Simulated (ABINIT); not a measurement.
Crystal: TePt.

```
Te Pt
1.0
     0.00000    3.03595    3.03595
     3.03595    0.00000    3.03595
     3.03595    3.03595    0.00000
Te Pt
1 1
Direct
  0.75000 0.75000 0.75000
  0.00000 0.00000 0.00000
```

The cell was built by a generator and needn't be a form met in nature.

The cell isn't the ideal one: cell taken from the last step of an earlier PBE relaxation by this program, which needn't have reached its minimum.

Base run:

* Program: ABINIT 10.8.3 (patched build)
* Functional: SCAN
* Potentials or basis: JTH PAW PBE v2.0
* Cutoff: 653 eV
* k mesh: 8 × 8 × 8
* Occupations: fermi-dirac, width 0.05 eV
* Spin: no spin polarisation

Its results: band gap on the k mesh none (metal or under the smearing width); pressure -5.8 GPa.

The run is repeated on the same cell with these changes: functional from SCAN to PBE; cutoff from 653 eV to 544 eV; fine-grid cutoff from 1251.72 eV to 1088.46 eV. What comes out?

Band gap on the k mesh none (metal or under the smearing width); pressure 0.0 GPa.

Caveats: the PAW data sets were made with another functional, which shifts forces and pressure a little (some runs); spin-orbit coupling is left out, which moves the levels of the heavy elements (some runs).

Wall time of the runs with 2 atoms in the input: SCAN single point, 97 s; PBE band structure, 2.6 min. They ran on one thread of Arm Neoverse V1. Launch command: `abinit run.abi > log 2>&1`. Each time covers all that its run computed. The hosts were shared with other jobs.
